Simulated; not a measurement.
The guess for Cs₂S₃ was made by a generator: random cell by space group and Wyckoff sites (Amm2, No. 38). Lengths were set from tabulated atomic sizes, so they are only a guess.

```
CELL_PARAMETERS angstrom
4.56812 0.00000 0.00000
0.00000 4.70750 5.00484
0.00000 -4.70750 5.00484
ATOMIC_POSITIONS crystal
Cs 0.50000 0.12233 0.12233
Cs 0.00000 0.85922 0.85922
S 0.50000 0.81332 0.55064
S 0.50000 0.55064 0.81332
S 0.50000 0.53858 0.53858
```

These are results of DFT PBE, scalar-relativistic, plane waves, PAW, not measurements. Cutoff 420 eV, Gaussian smearing, Γ-centred meshes. Cell and atoms relax first on a coarse mesh, the cell is then made exact in the group found at 0.06 to 0.08 Å, and last on a converged mesh; the steps can't lower the symmetry of their start. No spin polarisation.

A guess keeps its type if space group and coordination stay and the shape of the cell changes little (axis ratios within about 15 %, angles within 6°); the volume may change.

Task: Does this structure survive the relaxation?

Result: It doesn't keep its type. The symmetry stays Amm2 (No. 38). The volume per atom grows by 22.3 %, from 43.1 to 52.6 Å³. The shortest distance goes from 1.89 Å (S–S) to 2.09 Å (S–S). Counting neighbours within 15 % of an atom's shortest distance, the start has Cs 4/6, S 1/2 and the end Cs 5/6, S 1/2. In detail, at the end Cs on its first site is surrounded by 4 S at 3.47–3.57 Å and 1 S at 3.90 Å; around Cs on its second site lie 2 S at 3.32 Å and 4 S at 3.60 Å; S on a site of symmetry m has 1 S at 2.09 Å, 1 S at 3.33 Å and 4 Cs at 3.47–3.60 Å; 1 more site not described.

```cif
data_structure
_symmetry_space_group_name_H-M 'Amm2'
_symmetry_Int_Tables_number 38
_cell_length_a 6.3496
_cell_length_b 9.9694
_cell_length_c 8.3143
_cell_angle_alpha 90.000
_cell_angle_beta 90.000
_cell_angle_gamma 90.000
_cell_volume 526.31
loop_
_atom_site_label
_atom_site_type_symbol
_atom_site_symmetry_multiplicity
_atom_site_Wyckoff_symbol
_atom_site_fract_x
_atom_site_fract_y
_atom_site_fract_z
_atom_site_occupancy
Cs1 Cs 2 b 0.50000 0.00000 0.11727 1
Cs2 Cs 2 a 0.00000 0.00000 0.70496 1
S1 S 4 e 0.50000 0.16719 0.73773 1
S2 S 2 b 0.50000 0.00000 0.58642 1
```

Energies over the elements count from the elements' standard structures at the same level, with no fitted energy shifts.

Task: At what energy does it end?

Result: −0.741 eV/atom.

The last run used a 4×4×4 mesh for its 5-atom cell and Gaussian smearing of 0.02 eV. The reference form of S is held partly by dispersion forces, which this level lacks. A later test with randomly moved atoms led to a structure 55 meV/atom lower, so this end is a saddle point or a shallow minimum. Another cell of the same search, in Cmc2_1, lies 93 meV/atom lower, so this cell isn't the stable form at this level.

In counts of neighbours, a slash parts the counts of unlike sites.

Time and hardware: 4 of the runs behind this (PBE cell relaxation; inputs of 5 to 10 atoms) took 19 s to 3.8 min of wall time each, on one thread of Intel Xeon Platinum 8488C (Sapphire Rapids). Launch command: `dft run input.yaml --threads 1 --pin off --max-ram 2560MiB --backend cpu --events-out ev --progress --plain --runs-dir out`. The hosts were shared, so the times are rough. The program was a development build.
